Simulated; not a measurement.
**Relaxing vanadium (diamond)**

Method: DFT, r2SCAN, plane waves (500 eV) with PAW, scalar-relativistic. (PAW data from PBE, frozen cores regenerated.)

k-point mesh 10×10×10, Fermi-Dirac smearing 0.05 eV, starting moments 1.00 ×2 μB. Cell and atoms relax.

Starting structure:

```
CELL_PARAMETERS angstrom
0.00000 2.65267 2.65267
2.65267 0.00000 2.65267
2.65267 2.65267 0.00000
ATOMIC_POSITIONS crystal
V 0.12500 0.12500 0.12500
V 0.87500 0.87500 0.87500
```

Question: What cell does the relaxation end in?

Answer: Fd-3m (spin ignored) with a = 5.419 Å; 19.89 Å³ per atom against 18.67 at the start (6.6 %).

Question: How much energy does the relaxation gain?

Answer: 16.2 meV per atom.

Path of the relaxation (the plane waves are chosen anew near the end, which can shift the energy a little):

| step | E − E(final) (meV/atom) | V (Å³/atom) | P (GPa) | max force (eV/Å) |
| --- | --- | --- | --- | --- |
| 0 | 16.19 | 18.666 | 4.52 | 0.000 |
| 1 | 4.77 | 19.232 | 2.20 | 0.000 |
| 2 | 0.83 | 19.801 | 0.27 | 0.000 |
| 3 | 0.81 | 19.889 | 0.01 | 0.000 |
| 4 | 0.00 | 19.889 | 0.04 | 0.000 |

Question: Which magnetic state does it end in?

Answer: ferromagnetic, net 2.16 μB per atom; moments 1.68 ×2 μB.

A run of the r2SCAN relaxation behind this (2 atoms in its input) took 49 s of wall time on 2 threads of Intel Xeon Platinum 8175M (Skylake/Cascade Lake), with a peak memory of 0.55 GiB. Launch command: `dft run input.yaml --threads 2 --pin off --max-ram 6144MiB --backend cpu --events-out ev --progress --plain --runs-dir out`. The host was shared, and the program was a development build.
